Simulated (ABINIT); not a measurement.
# RbSnAu (P4/mmm) in ABINIT: single point with LDA-Teter

Aim: the single point of RbSnAu with LDA-Teter.

All numbers are computed with ABINIT 10.8.3 (patched build); they aren't measurements. Logs are shortened: lines on timing, memory, paths and dates and some standing lists are left out, and cuts for length are marked. The log counts tension as positive stress, the text compression.

**1. Starting point**

It takes space group P4/mmm (No. 123, tetragonal). The conventional cell has a = 4.315 Å, b = 4.315 Å, c = 4.506 Å, α = 90.00°, β = 90.00°, γ = 90.00°. Rb (site symmetry 4/mmm) has 4 Au at 3.05 Å as nearest neighbours. Sn (site symmetry 4/mmm) has 2 Au at 2.25 Å as nearest neighbours. Around Au (site symmetry 4/mmm) lie 2 Sn at 2.25 Å.

The cell was built by a generator and needn't be a form met in nature.

**2. Single point, LDA-Teter, spin-orbit coupling, no magnetisation**

Contents of run.abi:

```
pp_dirpath "./"
pseudos "Rb.hgh, Sn.hgh, Au.hgh"

acell 3*1.0
rprim
     8.1535267224     0.0000000000     0.0000000000
     0.0000000000     8.1535267224     0.0000000000
     0.0000000000     0.0000000000     8.5146712239
ntypat 3
znucl 37 50 79
natom 3
typat 1 2 3
xred
     0.0000000000     0.0000000000     0.0000000000
     0.5000000000     0.5000000000     0.5000000000
     0.5000000000     0.5000000000     0.0000000000

ecut 14.0

kptopt 1
ngkpt 4 4 4
nshiftk 1
shiftk 0.0 0.0 0.0

ixc 1

nband 14
occopt 3
tsmear 0.05 eV

nspinor 2
nspden 1
so_psp 3*1

nstep 100
tolvrs 1.0e-10

iomode 3
prtwf 0
prteig 0
prtebands 0
prtden 1
prtvha 1
prtvclmb 1
prtpot 1
```

Potentials or basis: HGH LDA.

Run with:

```sh
$ abinit run.abi > log 2>&1
```

run.abo:

```text
.Version 10.8.3 of ABINIT
 Symmetries : space group P4/m m m (#123); Bravais tP (primitive tetrag.)
================================================================================
 Values of the parameters that define the memory need of the present run
     intxc =       0    ionmov =       0      iscf =       7    lmnmax =       9
     lnmax =       9     mgfft =      30  mpssoang =       5    mqgrid =    3001
     natom =       3  nloc_mem =       1    nspden =       1   nspinor =       2
    nsppol =       1      nsym =      16    n1xccc =       0    ntypat =       3
    occopt =       3   xclevel =       1
       mpw =        1430          nfft =       27000          nkpt =          18
================================================================================
================================================================================

--------------------------------------------------------------------------------
------------- Echo of variables that govern the present computation ------------
--------------------------------------------------------------------------------
 -outvars: echo values of preprocessed input variables --------
            acell      1.0000000000E+00  1.0000000000E+00  1.0000000000E+00 Bohr
              amu      8.54678000E+01  1.18710000E+02  1.96966540E+02
             ecut      1.40000000E+01 Hartree
         kptrlatt        4    0    0      0    4    0      0    0    4
          kptrlen      3.26141069E+01
            natom           3
            nband          14
            ngfft          30      30      30
             nkpt          18
          nspinor           2
            nstep         100
             nsym          16
           ntypat           3
           occopt           3
        prtebands           0
           prteig           0
           prtpot           1
         prtvclmb           1
           prtvha           1
            prtwf           0
            rprim      8.1535267224E+00  0.0000000000E+00  0.0000000000E+00
                       0.0000000000E+00  8.1535267224E+00  0.0000000000E+00
                       0.0000000000E+00  0.0000000000E+00  8.5146712239E+00
          spgroup         123
           tolvrs      1.00000000E-10
           tsmear      1.83746611E-03 Hartree
            typat      1  2  3
           xangst      0.0000000000E+00  0.0000000000E+00  0.0000000000E+00
                       2.1573302635E+00  2.1573302635E+00  2.2528849835E+00
                       2.1573302635E+00  2.1573302635E+00  0.0000000000E+00
            xcart      0.0000000000E+00  0.0000000000E+00  0.0000000000E+00
                       4.0767633612E+00  4.0767633612E+00  4.2573356120E+00
                       4.0767633612E+00  4.0767633612E+00  0.0000000000E+00
             xred      0.0000000000E+00  0.0000000000E+00  0.0000000000E+00
                       5.0000000000E-01  5.0000000000E-01  5.0000000000E-01
                       5.0000000000E-01  5.0000000000E-01  0.0000000000E+00
            znucl       37.00000   50.00000   79.00000

================================================================================

 chkinp: Checking input parameters for consistency.

================================================================================
== DATASET  1 ==================================================================

--- !DatasetInfo
iteration_state: {dtset: 1, }
dimensions: {natom: 3, nkpt: 18, mband: 14, nsppol: 1, nspinor: 2, nspden: 1, mpw: 1430, }
cutoff_energies: {ecut:  14.0, pawecutdg:  -1.0, }
electrons: {nelect:   6.00000000E+00, charge:   0.00000000E+00, occopt:   3.00000000E+00, tsmear:   1.83746611E-03, }
meta: {optdriver: 0, ionmov: 0, optcell: 0, iscf: 7, paral_kgb: 0, }
...

 Exchange-correlation functional for the present dataset will be:
  LDA: new Teter (4/93) with spin-polarized option - ixc=1
  S. Goedecker, M. Teter, J. Huetter, PRB 54, 1703 (1996)

 Real(R)+Recip(G) space primitive vectors, cartesian coordinates (Bohr,Bohr^-1):
 R(1)=  8.1535267  0.0000000  0.0000000  G(1)=  0.1226463  0.0000000  0.0000000
 R(2)=  0.0000000  8.1535267  0.0000000  G(2)=  0.0000000  0.1226463  0.0000000
 R(3)=  0.0000000  0.0000000  8.5146712  G(3)=  0.0000000  0.0000000  0.1174443
 Unit cell volume ucvol=  5.6605533E+02 bohr^3
 Angles (23,13,12)=  9.00000000E+01  9.00000000E+01  9.00000000E+01 degrees

 getcut: wavevector=  0.0000  0.0000  0.0000  ngfft=  30  30  30
         ecut(hartree)=     14.000   => boxcut(ratio)=   2.09182

--- Pseudopotential description ------------------------------------------------
- pspini: atom type   1  psp file is ./Rb.hgh
    3    1    2    0      2001   0.00000      pspcod,pspxc,lmax,lloc,mmax,r2well

 pspatm : COMMENT -
  the projectors are not normalized,
  so that the KB energies are not consistent with
  definition in PRB44, 8503 (1991).
  However, this does not influence the results obtained hereafter.

- pspini: atom type   2  psp file is ./Sn.hgh
    3    1    2    0      2001   0.00000      pspcod,pspxc,lmax,lloc,mmax,r2well

 pspatm : COMMENT -
  the projectors are not normalized,
  so that the KB energies are not consistent with
  definition in PRB44, 8503 (1991).
  However, this does not influence the results obtained hereafter.

- pspini: atom type   3  psp file is ./Au.hgh
    3    1    1    0      2001   0.00000      pspcod,pspxc,lmax,lloc,mmax,r2well

 pspatm : COMMENT -
  the projectors are not normalized,
  so that the KB energies are not consistent with
  definition in PRB44, 8503 (1991).
  However, this does not influence the results obtained hereafter.

  -1.44155633E+02                                ecore*ucvol(ha*bohr**3)
--------------------------------------------------------------------------------

================================================================================

--- !BeginCycle
iteration_state: {dtset: 1, }
solver: {iscf: 7, nstep: 100, nline: 4, wfoptalg: 0, }
tolerances: {tolvrs: 1.00E-10, }
...

     iter   Etot(hartree)      deltaE(h)  residm     vres2
 ETOT  1  -4.4033563610980    -4.403E+00 1.484E-02 7.331E+01
 ETOT  2  -4.4315545953171    -2.820E-02 6.138E-03 8.610E+00
 ETOT  3  -4.4336359098606    -2.081E-03 4.151E-04 3.425E-01
 ETOT  4  -4.4336909195353    -5.501E-05 1.310E-03 4.662E-02
 ETOT  5  -4.4337000832913    -9.164E-06 6.120E-05 1.390E-03
 ETOT  6  -4.4337003357434    -2.525E-07 1.075E-04 3.531E-05
 ETOT  7  -4.4337003426732    -6.930E-09 6.020E-05 1.817E-06
 ETOT  8  -4.4337003429562    -2.829E-10 8.192E-05 1.953E-07
 ETOT  9  -4.4337003429850    -2.880E-11 4.717E-05 5.492E-09
 ETOT 10  -4.4337003429857    -7.754E-13 4.939E-05 8.013E-11

 At SCF step   10       vres2   =  8.01E-11 < tolvrs=  1.00E-10 =>converged.

 Cartesian components of stress tensor (hartree/bohr^3)
  sigma(1 1)=  1.81329787E-04  sigma(3 2)=  0.00000000E+00
  sigma(2 2)=  1.81329787E-04  sigma(3 1)=  0.00000000E+00
  sigma(3 3)=  3.96944432E-04  sigma(2 1)=  0.00000000E+00

--- !ResultsGS
iteration_state: {dtset: 1, }
comment   : Summary of ground state results
lattice_vectors:
- [  8.1535267,   0.0000000,   0.0000000, ]
- [  0.0000000,   8.1535267,   0.0000000, ]
- [  0.0000000,   0.0000000,   8.5146712, ]
lattice_lengths: [   8.15353,    8.15353,    8.51467, ]
lattice_angles: [ 90.000,  90.000,  90.000, ] # degrees, (23, 13, 12)
lattice_volume:   5.6605533E+02
convergence: {deltae: -7.754E-13, res2:  8.013E-11, residm:  4.939E-05, diffor: null, }
etotal    :  -4.43370034E+00
entropy   :   0.00000000E+00
fermie    :   6.18850422E-02
cartesian_stress_tensor: # hartree/bohr^3
- [  1.81329787E-04,   0.00000000E+00,   0.00000000E+00, ]
- [  0.00000000E+00,   1.81329787E-04,   0.00000000E+00, ]
- [  0.00000000E+00,   0.00000000E+00,   3.96944432E-04, ]
pressure_GPa:  -7.4494E+00
xred      :
- [  0.0000E+00,   0.0000E+00,   0.0000E+00, Rb]
- [  5.0000E-01,   5.0000E-01,   5.0000E-01, Sn]
- [  5.0000E-01,   5.0000E-01,   0.0000E+00, Au]
cartesian_forces: # hartree/bohr
- [ -0.00000000E+00,  -0.00000000E+00,  -0.00000000E+00, ]
- [ -0.00000000E+00,  -0.00000000E+00,  -0.00000000E+00, ]
- [ -0.00000000E+00,  -0.00000000E+00,  -0.00000000E+00, ]
force_length_stats: {min:   0.00000000E+00, max:   0.00000000E+00, mean:   0.00000000E+00, }
...

 Integrated electronic density in atomic spheres:
 ------------------------------------------------
 Atom  Sphere_radius  Integrated_density
    1        2.00000          0.03609702
    2        2.00000          1.05134272
    3        2.00000          0.46140018
================================================================================

 ----iterations are completed or convergence reached----

 Mean square residual over all n,k,spin=   38.631E-08; max=  49.391E-06
 reduced coordinates (array xred) for    3 atoms
       0.000000000000      0.000000000000      0.000000000000
       0.500000000000      0.500000000000      0.500000000000
       0.500000000000      0.500000000000      0.000000000000
 rms dE/dt=  0.0000E+00; max dE/dt=  0.0000E+00; dE/dt below (all hartree)
    1       0.000000000000      0.000000000000      0.000000000000
    2       0.000000000000      0.000000000000      0.000000000000
    3       0.000000000000      0.000000000000      0.000000000000

 cartesian coordinates (angstrom) at end:
    1      0.00000000000000     0.00000000000000     0.00000000000000
    2      2.15733026352780     2.15733026352780     2.25288498348133
    3      2.15733026352780     2.15733026352780     0.00000000000000

 cartesian forces (hartree/bohr) at end:
    1     -0.00000000000000    -0.00000000000000    -0.00000000000000
    2     -0.00000000000000    -0.00000000000000    -0.00000000000000
    3     -0.00000000000000    -0.00000000000000    -0.00000000000000
 frms,max,avg= 0.0000000E+00 0.0000000E+00   0.000E+00  0.000E+00  0.000E+00 h/b

 cartesian forces (eV/Angstrom) at end:
    1     -0.00000000000000    -0.00000000000000    -0.00000000000000
    2     -0.00000000000000    -0.00000000000000    -0.00000000000000
    3     -0.00000000000000    -0.00000000000000    -0.00000000000000
 frms,max,avg= 0.0000000E+00 0.0000000E+00   0.000E+00  0.000E+00  0.000E+00 e/A
 length scales=  1.000000000000  1.000000000000  1.000000000000 bohr
              =  0.529177210544  0.529177210544  0.529177210544 angstroms
 Fermi (or HOMO) energy (hartree) =   0.06189   Average Vxc (hartree)=  -0.23821
 Eigenvalues (hartree) for nkpt=  18  k points:
 kpt#   1, nband= 14, wtk=  0.01563, kpt=  0.0000  0.0000  0.0000 (reduced coord)
  -0.26653   -0.26653    0.04857    0.04857    0.10231    0.10231    0.10751    0.10751
   0.11907    0.11907    0.17670    0.17670    0.20979    0.20979
      occupation numbers for kpt#   1
   1.00000    1.00000    0.99929    0.99929    0.00000    0.00000    0.00000    0.00000
   0.00000    0.00000    0.00000    0.00000    0.00000    0.00000
 prteigrs : prtvol=0 or 1, do not print more k-points.

--- !EnergyTerms
iteration_state     : {dtset: 1, }
comment             : Components of total free energy in Hartree
kinetic             :  1.61496213274913E+00
hartree             :  4.82759538282854E-01
xc                  : -1.39045403172058E+00
Ewald energy        : -3.62720680471207E+00
psp_core            : -2.54667037726671E-01
local_psp           : -1.29234579135520E+00
non_local_psp       :  3.38771684267826E-02
internal            : -4.43307482605576E+00
'-kT*entropy'       : -6.25516929964727E-04
total_energy        : -4.43370034298573E+00
total_energy_eV     : -1.20647132531923E+02
band_energy         : -4.88373480052591E-01
...

 Cartesian components of stress tensor (hartree/bohr^3)
  sigma(1 1)=  1.81329787E-04  sigma(3 2)=  0.00000000E+00
  sigma(2 2)=  1.81329787E-04  sigma(3 1)=  0.00000000E+00
  sigma(3 3)=  3.96944432E-04  sigma(2 1)=  0.00000000E+00

-Cartesian components of stress tensor (GPa)         [Pressure= -7.4494E+00 GPa]
- sigma(1 1)=  5.33490651E+00  sigma(3 2)=  0.00000000E+00
- sigma(2 2)=  5.33490651E+00  sigma(3 1)=  0.00000000E+00
- sigma(3 3)=  1.16785084E+01  sigma(2 1)=  0.00000000E+00

== END DATASET(S) ==============================================================
================================================================================

 -outvars: echo values of variables after computation  --------
            acell      1.0000000000E+00  1.0000000000E+00  1.0000000000E+00 Bohr
           etotal     -4.4337003430E+00
            fcart     -0.0000000000E+00 -0.0000000000E+00 -0.0000000000E+00
                      -0.0000000000E+00 -0.0000000000E+00 -0.0000000000E+00
                      -0.0000000000E+00 -0.0000000000E+00 -0.0000000000E+00
            rprim      8.1535267224E+00  0.0000000000E+00  0.0000000000E+00
                       0.0000000000E+00  8.1535267224E+00  0.0000000000E+00
                       0.0000000000E+00  0.0000000000E+00  8.5146712239E+00
           strten      1.8132978666E-04  1.8132978666E-04  3.9694443205E-04
                       0.0000000000E+00  0.0000000000E+00  0.0000000000E+00
           xangst      0.0000000000E+00  0.0000000000E+00  0.0000000000E+00
                       2.1573302635E+00  2.1573302635E+00  2.2528849835E+00
                       2.1573302635E+00  2.1573302635E+00  0.0000000000E+00
             xred      0.0000000000E+00  0.0000000000E+00  0.0000000000E+00
                       5.0000000000E-01  5.0000000000E-01  5.0000000000E-01
                       5.0000000000E-01  5.0000000000E-01  0.0000000000E+00
 Calculation completed.
```

Wall time 12 s (1 thread of AMD EPYC 9R45 (Zen 5), shared host); peak memory 0.06 GiB.

Results:

```
Free energy                                           : -120.6471 eV
Pressure                                              : -7.4 GPa
Band gap on the k mesh                                : none (metal or under the smearing width)
Valence electrons inside the program's atomic spheres : Rb 0.04; Sn 1.05; Au 0.46
```

Caveat: the k mesh is coarse (spacing up to 0.36 Å⁻¹), so the values aren't converged; HGH potentials are hard and often keep d shells in the core, so these values are rough.
